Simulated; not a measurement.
# Calculated with an electronic-structure code: CrAsRu, settings compared

input.yaml:

```yaml
crystal:
  lattice:
    - [6.349952, 0.0, 0.0]
    - [-3.174976, 5.499223, 0.0]
    - [0.0, 0.0, 3.698171]
  atoms:
    - { symbol: Ru, position: [0.261, 0.0, 0.0] }
    - { symbol: Ru, position: [0.739, 0.739, 0.0] }
    - { symbol: Ru, position: [0.0, 0.261, 0.0] }
    - { symbol: Cr, position: [0.588, 0.0, 0.5] }
    - { symbol: Cr, position: [0.412, 0.412, 0.5] }
    - { symbol: Cr, position: [0.0, 0.588, 0.5] }
    - { symbol: As, position: [0.0, 0.0, 0.5] }
    - { symbol: As, position: [0.3333, 0.6667, 0.0] }
    - { symbol: As, position: [0.6667, 0.3333, 0.0] }
  symmetry: { tolerance: 0.0003 }
kpoints:
  mp_grid: { grid: [4, 4, 5], shift: [0, 0, 0] }
magnetization:
  spin_polarized: false
scf:
  occupations: { method: fermi_dirac }
hamiltonian:
  pseudopotentials: { kind: paw }
  xc: r2scan
basis:
  ecutwfc: 500
output:
  forces: true
  stress: true
  eigenvalues: true
```

Run with:

```bash
dft run input.yaml --threads 1 --pin off --max-ram 2560MiB --backend cpu --events-out ev --progress --plain --runs-dir out
```

Origin of the cell: a known structure type with other elements, at an estimated volume, so it need not be a known compound.

The smearing width isn't typed, so it takes its default of 0.1 eV.

Output of this run (shortened):

```
Warning: the atoms were moved onto the symmetric positions of the space group found under crystal.symmetry.tolerance 3.0e-4 (fractional; no operation is sought that the atoms, as they stand i […]
Pseudopotentials: kind: paw
Pseudopotential: Ru, paw, valence charge 16, recommended cutoff 500 eV (meta_gga), Ru.paw
Pseudopotential: Cr, paw, valence charge 14, recommended cutoff 500 eV (meta_gga), Cr.paw
Pseudopotential: As, paw, valence charge 15, recommended cutoff 500 eV (meta_gga), As.paw
Functional definition: r2SCAN
  exchange = r2scan_x(k0 = k0, k1 = k1, a1 = a1)
  correlation = r2scan_c
Crystal: 9 atoms, lattice volume = 129.139 Å³
Basis set: ecut = 500 eV, 3307 PW (Γ), exchange–correlation on 192×192×108 points (64 copies of the dense FFT grid, shifted against one another)
Bands: 81, of which v1, the nominal top of the filled ones, is band 68 counted from 1 (67 counted from 0)
[… 12 lines left out …]
Initial density: superposition of atomic densities (neutral atoms: chi_scale 0, normalization atom), corrected by the library's trained network
Functional: x = r2scan, c = r2scan; τ floored in thin density (d = 2e-4 eV/Å³)
SCF iter   1: F=—  HF=-42412.380705 eV  Δρ=2.78e-2  dr2=1.54e0  dr2_τ=1.10e-1
SCF iter   2: F=—  HF=-42412.750364 eV  Δρ=6.36e-2  dr2=7.57e0  dr2_τ=3.32e-1  recentre
SCF iter   3: F=—  HF=-42412.368052 eV  Δρ=7.97e-3  dr2=8.95e-2  dr2_τ=2.07e-3
SCF iter   4: F=—  HF=-42412.375166 eV  Δρ=3.96e-3  dr2=1.75e-2  dr2_τ=1.28e-3
SCF iter   5: F=—  HF=-42412.375976 eV  Δρ=9.19e-4  dr2=9.52e-4  dr2_τ=4.08e-5
SCF iter   6: F=—  HF=-42412.376213 eV  Δρ=5.97e-4  dr2=5.97e-4  dr2_τ=1.73e-5
SCF iter   7: F=—  HF=-42412.376292 eV  Δρ=2.45e-4  dr2=1.05e-4  dr2_τ=2.58e-6
SCF iter   8: F=—  HF=-42412.376278 eV  Δρ=5.71e-5  dr2=3.07e-6  dr2_τ=1.68e-7
SCF iter   9: F=—  HF=-42412.376279 eV  Δρ=4.39e-5  dr2=3.06e-6  dr2_τ=8.54e-8
SCF iter  10: F=-42412.376280 eV  HF=-42412.376280 eV  Δρ=7.49e-6  dr2=5.35e-8  dr2_τ=3.71e-9
SCF 1 converged in 10 iterations: F = -42412.376280 eV  dr2 = 5.35e-8
SCF converged after 10 iterations
Free energy (F): -42412.376280 eV
Harris-Foulkes:  -42412.376280 eV  (|F-HF|=2.04e-9)
Internal energy: -42411.988781 eV  (E = F + TS)
E sigma→0 (E₀):  -42412.182530 eV
Entropy (-TS):   -0.387499 eV (-43.055 meV/atom)
Fermi energy:    18.261216 eV
--- Per-component energies (eV) ---
  E_band       = -1371.550215
  E_kinetic    = 2891.080635
  E_local      = -12094.515096  (includes V_loc(G=0)·N_el)
  E_nonlocal   = -728.691857
  E_hartree    = 5445.692258
  E_xc         = -1186.450220
  E_vxc        = -1652.834167  (∫ρ·V_xc dr)
  E_paw        = -19599.827720  (= ΣΔE_a)
  E_vpaw       = -785.718737  (= ΣTr[D̂ρ^β])
  E_aug_tail   = 0.000891  (compensation charges beyond the density's cutoff)
  E_vtau       = 107.730309  (kinetic-family band-sum trace: ∫τ·v_τ [+ j·A + Jᵃ·Aᵃ] dr)
  E_ewald      = -17133.155600
  E_core_change = -6.122072  (= ΣΔE_core)
  E_smearing   = -0.387499  (= −TS)
  Σ components = -42412.376280   (vs F -42412.376280, Δ=0.00e0)
--- Forces (eV/Å), atoms counted from 1 ---
  atom   1  Ru    -0.122092    -0.000000     0.000000
[… 3 lines left out …]
  atom   5  Cr    -0.219411    -0.380031     0.000000
  atom   6  Cr    -0.219411     0.380031     0.000000
  atom   7  As    -0.000000     0.000000     0.000000
  atom   8  As    -0.000000     0.000000     0.000000
  atom   9  As    -0.000000    -0.000000     0.000000
  max |Σ_I F_I| component: 5.35e-17 eV/Å
--- Stress (GPa, compression-positive) ---
      -11.065138      -0.000000       0.000000
       -0.000000     -11.065138       0.000000
        0.000000       0.000000      -3.986822
  P = ⅓ Tr σ = -8.7057 GPa (-87.057 kbar)
```

The same input was run again with these changes:

1. `hamiltonian.hubbard` default → { sites: [{ species: Ru, l: d, u_eff: 3.0 }], double_counting: fll }
2. `scf.n_extra_bands` default → 16
3. `scf.occupations.method` fermi_dirac → tetrahedron_uncorrected; `kpoints.mp_grid.grid` [4, 4, 5] → [5, 5, 6]
4. `hamiltonian.hubbard` default → { sites: [{ species: As, l: f, u_eff: 30.0 }] }; `scf.max_iter` default → 80

| run | end | SCF iterations | P (GPa) | max force component (eV/Å) | gap on mesh (eV) | moment (μB) | ΔE(σ→0) (meV/atom) |
| --- | --- | --- | --- | --- | --- | --- | --- |
| base | converged | 10 | -8.71 | 0.439 | – | – | 0 |
| 1 | converged | 13 | -9.59 | 0.426 | – | – | – |
| 2 | converged | 10 | -8.71 | 0.439 | – | – | 0.00 |
| 3 | converged | 12 | -8.97 | 0.424 | – | – | 4.30 |
| 4 | input refused | 0 | – | – | – | – | – |

Energies are compared only where functional, datasets, charge and starting cell are the same.

Caveats of the base run: no spin polarisation, so a magnetic state may lie lower; the k mesh is coarse if the cell is a metal.

The base run took 32 s of wall time on 1 CPU thread(s) of a shared host, from the program's own first density.
